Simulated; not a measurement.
Input

```yaml
crystal:
  lattice:
    - [6.2011766005, 0.0, 0.0]
    - [-3.1005883002, 5.3703764694, 0.0]
    - [0.0, 0.0, 3.7014178138]
  atoms:
    - { symbol: Ca, position: [1.0, 1.0, 0.0] }
    - { symbol: Ca, position: [0.3333333333, 0.6666666667, 0.5] }
    - { symbol: Ca, position: [0.6666666667, 0.3333333333, 0.5] }
hamiltonian:
  xc: pbesol
  pseudopotentials:
    kind: paw
    paw:
      Ca: "pseudopotentials/Ca.paw"
basis:
  ecutwfc: 420
  fft_grid_basis: typed
kpoints:
  mp_grid: { grid: [8, 8, 11], shift: [0, 0, 0] }
magnetization:
  spin_polarized: false
scf:
  occupations: { method: fermi_dirac, width: 0.1 }
```

Terminal output

```
Warning: the record states the generating functional pbe (its physics header spells it `PBE`), which answers neither for hamiltonian.xc's functional nor for the pbesol family's — results may be inconsistent (PPs are generated against a specific XC)
Engine: dft, aarch64-unknown-linux-gnu
Pseudopotentials: kind: paw
Pseudopotential: Ca, paw, valence charge 10, recommended cutoff 420 eV (normal) 
Functional definition: PBEsol
  exchange = pbesol_x
  correlation = pbesol_c
Crystal: 3 atoms, lattice volume = 123.267 Å³
Basis set: ecut = 420 eV, 2371 PW (Γ)
Bands: 19, of which v1, the nominal top of the filled ones, is band 15 counted from 1 (14 counted from 0)
Symmetry: 24 space group operations
Space group: P6/mmm (ITA 191), of the structure as read, at distance tolerance 5.0e-5 Å
k-points: 60 of 704
Non-local potential: Ca, projectors of the file, l = 0: 3, l = 1: 2, l = 2: 2
PAW form: soft (Blöchl's): semilocal exchange-correlation on the pseudo side does not see the compensation charge
PAW frozen core: Ca, regenerated for the run's functional, and the local potential with it (the file was generated under x = pbe(κ = 0.804, μ = 0.2195149727645171), c = pbe(β = 0.06672455060314922))
PAW one-centre angular grid: Ca, 110 points (default); XC on 64 Gauss nodes
Initial density: superposition of atomic densities (neutral atoms: chi_scale 0, normalization atom), corrected by the library's trained network
Initial wavefunctions: pseudopotential atomic-orbital guess
Functional: x = pbesol(κ = 0.804, μ = 0.12345679012345678), c = pbesol(β = 0.046)
SCF iter   1: F=—  HF=-5381.112048 eV  |F-HF|=—  |Δ(HF+E_count)|=         —  Δρ=2.16e-3  dr2=6.13e-3  ethr=1.77e-3  ⟨swp⟩=6.5  Hψ=5887  notcnv=0
SCF iter   2: F=—  HF=-5381.111243 eV  |F-HF|=—  |Δ(HF+E_count)|=   8.06e-4  Δρ=1.01e-3  dr2=1.38e-3  ethr=2.04e-5  ⟨swp⟩=3.0  Hψ=2654  notcnv=0
SCF iter   3: F=—  HF=-5381.110784 eV  |F-HF|=—  |Δ(HF+E_count)|=   4.59e-4  Δρ=2.34e-4  dr2=8.72e-5  ethr=4.59e-6  ⟨swp⟩=11.3  Hψ=11984  notcnv=0
automatic band count: the SCF goes on with 23 bands, as 19 were too few: the levels above may hold too much charge
SCF iter   4: F=—  HF=-5381.110764 eV  |F-HF|=—  |Δ(HF+E_count)|=   1.92e-5  Δρ=5.02e-5  dr2=2.74e-6  ethr=2.91e-7  ⟨swp⟩=3.0  Hψ=3070  notcnv=0
SCF iter   5: F=—  HF=-5381.110764 eV  |F-HF|=—  |Δ(HF+E_count)|=   2.01e-7  Δρ=1.29e-5  dr2=3.28e-7  ethr=9.13e-9  ⟨swp⟩=2.2  Hψ=2092  notcnv=0
SCF iter   6: F=-5381.110764 eV  HF=-5381.110764 eV  |F-HF|=2.64e-9  |Δ(HF+E_count)|=   1.30e-8  Δρ=3.23e-6  dr2=1.86e-8  ethr=3.33e-10  ⟨swp⟩=2.0  Hψ=2522  notcnv=0
SCF 1 converged in 6 iterations: F = -5381.110764 eV  dr2 = 1.86e-8
SCF converged after 6 iterations
Free energy (F): -5381.110764 eV
Harris-Foulkes:  -5381.110764 eV  (|F-HF|=2.64e-9)
Internal energy: -5380.956933 eV  (E = F + TS)
E sigma→0 (E₀):  -5381.033848 eV
Entropy (-TS):   -0.153832 eV (-51.277 meV/atom)
Fermi energy:    5.081536 eV
--- Per-component energies (eV) ---
  E_band       = -518.194481
  E_kinetic    = 826.563570
  E_local      = -2528.060762  (includes V_loc(G=0)·N_el)
  E_nonlocal   = 194.175627
  E_hartree    = 844.106364
  E_xc         = -402.792476
  E_vxc        = -504.663981  (∫ρ·V_xc dr)
  E_paw        = -2510.175165  (= ΣΔE_a)
  E_vpaw       = -194.424025  (= ΣTr[D̂ρ^β])
  E_aug_tail   = -0.000017  (compensation charges beyond the density's cutoff)
  E_ewald      = -1805.130456
  E_core_change = 0.356383  (= ΣΔE_core)
  E_smearing   = -0.153832  (= −TS)
  E_closure    = 0.000000  (closes the sum)
  Σ components = -5381.110764   (vs F -5381.110764, Δ=0.00e0)
```

Timing: the run behind this (3 atoms in its input) took 5.6 s on 2 threads (processor not recorded). The program was a development build.
